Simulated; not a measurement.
Method: DFT PBE, scalar-relativistic, plane waves, PAW. Settings: cutoff 420 eV, Γ-centred meshes spaced at most about 0.3 Å⁻¹, and about 0.25 Å⁻¹ or finer for metals (2π included), Gaussian smearing. No spin polarisation.

All energies are static (0 K, no zero-point motion).

Compare these two cells of ZrTi₂B₃, each relaxed at this level.

1.

Space group Cmcm (No. 63). a = 10.136 Å, b = 8.833 Å, c = 3.125 Å, α = 90.00°, β = 90.00°, γ = 90.00°
| atom | site | symmetry | x | y | z |
| --- | --- | --- | --- | --- | --- |
| Zr | 4c | m2m | 0.5000 | 0.6485 | 0.7500 |
| Ti | 8g | ..m | 0.6663 | 0.1390 | 0.7500 |
| B | 8g | ..m | 0.8252 | 0.0554 | 0.2500 |
| B | 4c | m2m | 0.5000 | 0.0546 | 0.2500 |

2.

Space group Cmcm (No. 63). a = 3.389 Å, b = 8.829 Å, c = 9.371 Å, α = 90.00°, β = 90.00°, γ = 90.00°
```json
{"atom": "Zr", "site": "4c", "symmetry": "m2m", "x": "0.0000", "y": "0.1489", "z": "0.7500"}
{"atom": "Ti", "site": "8f", "symmetry": "m..", "x": "0.5000", "y": "0.3611", "z": "0.5812"}
{"atom": "B", "site": "8f", "symmetry": "m..", "x": "0.0000", "y": "0.4464", "z": "0.4189"}
{"atom": "B", "site": "4c", "symmetry": "m2m", "x": "0.0000", "y": "0.4418", "z": "0.7500"}
```

Question: Which placement of the atoms is lower in energy, and by how much?

Answer: They are level within the accuracy (under 1 meV/atom apart). The two share one framework of sites and differ in which element sits where. Cell 1 has space group Cmcm (No. 63), 11.7 Å³/atom and no gap on its mesh; cell 2 has space group Cmcm (No. 63), 11.7 Å³/atom and no gap. Counting B atoms around Ti and Zr (those within 1.25 times the shortest such distance or 1.15 times the sum of covalent radii, 1.27 where that leaves under three; a plus sign parts nearer from farther groups), cell 1 and cell 2 both have Zr 7, Ti 6+1. Cell 1 and cell 2 both hold B–B chains. In cell 1, around Zr lie 7 B at 2.50–2.62 Å, 4 Ti at 2.97 Å, 4 Zr at 3.05–3.13 Å and 2 Ti at 3.38 Å; Ti is surrounded by 6 B at 2.35–2.42 Å, 1 B at 2.70 Å, 6 Ti at 2.91–3.13 Å, 2 Zr at 2.97 Å, 1 Ti at 3.37 Å and 1 Zr at 3.38 Å; B on a site of symmetry m is surrounded by 2 B at 1.84 Å, 3 Ti at 2.35–2.36 Å, 3 Zr at 2.50–2.53 Å and 1 Ti at 2.70 Å; 1 more site not described. In cell 2, around Zr lie 7 B at 2.47–2.59 Å and 8 Ti at 2.98–3.11 Å; Ti is surrounded by 6 B at 2.40–2.42 Å, 1 B at 2.72 Å, 4 Ti at 2.89–3.16 Å and 4 Zr at 2.98–3.11 Å; B on a site of symmetry m has 2 B at 1.79–1.87 Å, 4 Ti at 2.40 Å, 2 Zr at 2.47 Å and 1 Ti at 2.72 Å; 1 more site not described. Both come from invented guesses. The lowest form computed isn't among them: it has space group Cmcm (No. 63), 11.7 Å³/atom and lies 7 meV/atom below the best shown.

For metals, differences of a few meV/atom aren't resolved.
